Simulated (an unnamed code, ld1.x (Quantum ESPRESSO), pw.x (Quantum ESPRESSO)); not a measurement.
From atom to crystal: TM potential for Ge

* Element: germanium
* Generator: ld1.x (Quantum ESPRESSO) 7.5
* Type: norm-conserving Troullier–Martins (Kleinman–Bylander form)
* Functional: PBE
* Relativity: scalar-relativistic
* Frozen core: [Ar] 3d10
* Valence charge: 4
* Reference configuration: 4s1 4p3
* Partial waves: 4p (bound): rc 2.15 bohr; 4d channel at 0.05 Ry: rc 2.25 bohr; 4s (bound): rc 1.65 bohr
* Local potential: the s channel
* Core correction: Bessel-smoothed model core, default radius (core density twice the valence density)

Atomic tests: cutoffs needed: 18 Ry and 40 Ry (the cutoffs (Ry, on a coarse ladder) from which the occupation-weighted sum of valence levels, in a spherical-Bessel basis at the reference potential, stays within 10 and 1 mRy of its value at 400 Ry); ghost test: no extra level below or beside the all-electron valence levels (p, d, s, f tested) (spherical-Bessel basis up to 400 Ry, 20 bohr box); largest excitation error: -168 meV (all-electron minus pseudo) for 4s1 4p0, out of 7 test configurations.

Crystal test: diamond Ge in pw.x 7.5, no spin, 8³ k-points, Fermi–Dirac smearing 0.01 Ry, cutoffs 50/200 Ry. The reference is all-electron LAPW (unnamed code) with the same functional, mesh and smearing; V0 and B0 come from Birch–Murnaghan fits to the pressures at five volumes. Errors are pseudo minus all-electron; Δ is the rms difference of the E(V) curves that follow from these fits, minima aligned, over ±6 % about the mean V0. Mesh and smearing are coarse, so the numbers serve the comparison and aren't converged zero-temperature values; the lattice is a test structure that the element need not adopt.

All-electron: a0 = 5.765 Å (V0 = 23.95 Å³/atom), B0 = 57.6 GPa.

Task: How far does the potential miss the all-electron equation of state?

Result: mean pressure error (GPa): +0.34; a0 (Å): 5.776; a0 error (%): +0.19; B0 error (%): -0.1; Δ (meV/atom): 1.8.

| V (Å³/atom) | P all-electron (GPa) | P pseudo (GPa) |
| --- | --- | --- |
| 22.753 | 3.34 | 3.76 |
| 23.352 | 1.55 | 1.93 |
| 23.951 | 0.00 | 0.34 |
| 24.550 | -1.34 | -1.04 |
| 25.149 | -2.50 | -2.23 |

Task: At the middle volume, how do free energy and pressure move when the wave cutoff is lowered (ecutrho kept at four times it)?

Result:

| cutoff (Ry) | shift of F (meV/atom) | shift of P (GPa) |
| --- | --- | --- |
| 22 | +148.7 | -0.67 |
| 30 | +61.8 | -1.34 |
| 40 | +7.3 | -0.40 |

The run at the middle volume (29 k-points, 17 iterations) took about 28 s on one core of a shared host (Intel(R) Xeon(R) Platinum 8259CL CPU @ 2.50GHz, 96 threads, 755 GiB, load 59).
